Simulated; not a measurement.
Runs of the program on PtS. The structure is cubic, space group Fm-3m (No. 225). Conventional cell: a = 5.335 Å, b = 5.335 Å, c = 5.335 Å, α = 90.00°, β = 90.00°, γ = 90.00°. Pt (site symmetry m-3m) is surrounded by 6 S at 2.67 Å. S (site symmetry m-3m) is surrounded by 6 Pt at 2.67 Å. The cell comes from a database or a generator and needn't be the stable form of this composition.

```csv
task,level,spin,cell,k mesh,cutoff (eV),points for each segment of the path,gap on the mesh (eV),pressure (GPa),relaxed volume (Å³/atom)
single point,r2SCAN50,off,as given,5 × 5 × 5,500,-,none,-24.2,-
single point,r2SCAN0,off,as given,5 × 5 × 5,500,-,none,-21.6,-
relaxation of cell and atoms,HSEsol,off,relaxed,5 × 5 × 5,420,-,none,0.0,15.20
relaxation of cell and atoms,HSE03,off,relaxed,5 × 5 × 5,420,-,none,0.0,(b)
relaxation of cell and atoms,HF,off,relaxed,5 × 5 × 5,420,-,none,0.0,16.51
band structure,HSE03,off,as given,5 × 5 × 5,420,4,none,-19.5,-
single point,PBE0,off,as given,5 × 5 × 5,420,-,none,-20.2,-
relaxation of cell and atoms,PBEsol0,off,relaxed,5 × 5 × 5,420,-,none,0.0,15.17
band structure,HSEsol,off,as given,5 × 5 × 5,420,4,none,-23.3,-
relaxation of cell and atoms,B3LYP,off,relaxed,5 × 5 × 5,420,-,none,0.0,(a)
single point,PBE0,"SOC, no magnetisation",as given,4 × 4 × 4,420,-,none,-19.1,-
single point,HSE06,"SOC, no magnetisation",as given,4 × 4 × 4,420,-,none,-19.0,-
```

Alike in all rows: potentials or basis built-in PAW; smearing fermi-dirac 0.05 eV; the mesh is coarse, so values aren't converged.

Q: Estimate the missing entries.

A: (a) 16.70; (b) 15.67.

Caveats: all runs use coarse meshes; the PAW data sets come from PBE, with cores solved anew for the run's functional, which leaves a small shift of forces and pressure; so large a pressure means that the cell lies far from this level's equilibrium, or that cutoff or potentials fall short (some runs); the thresholds are loose for stress (some runs); the plane-wave basis is chosen anew once the cell has moved, so the energies of steps on either side of that aren't comparable (some runs); the volume moved by over 15 % (some runs); spin-orbit coupling is left out, which moves the levels of the heavy elements (some runs).

A k mesh can miss the band edges, and rows without SOC leave out spin-orbit coupling on Pt.

A gap of «none» marks a metal or a gap under the smearing width.

Timing: 12 timed runs behind this (inputs of 2 atoms) needed 6.5 to 56 s of wall time each (median 28 s), on one NVIDIA H100 GPU, with 2 threads of AMD EPYC 7R13 (Zen 3). Among them: PBE0 single point, 6.5 s; r2SCAN0 single point, 16 s; PBEsol0 cell relaxation, 26 s; HSE03 band structure, 38 s; HSEsol band structure, 46 s; HF cell relaxation, 56 s. The times give a sense of scale, and aren't a controlled comparison. The hosts were shared, so the times are rough. The program was a development build.
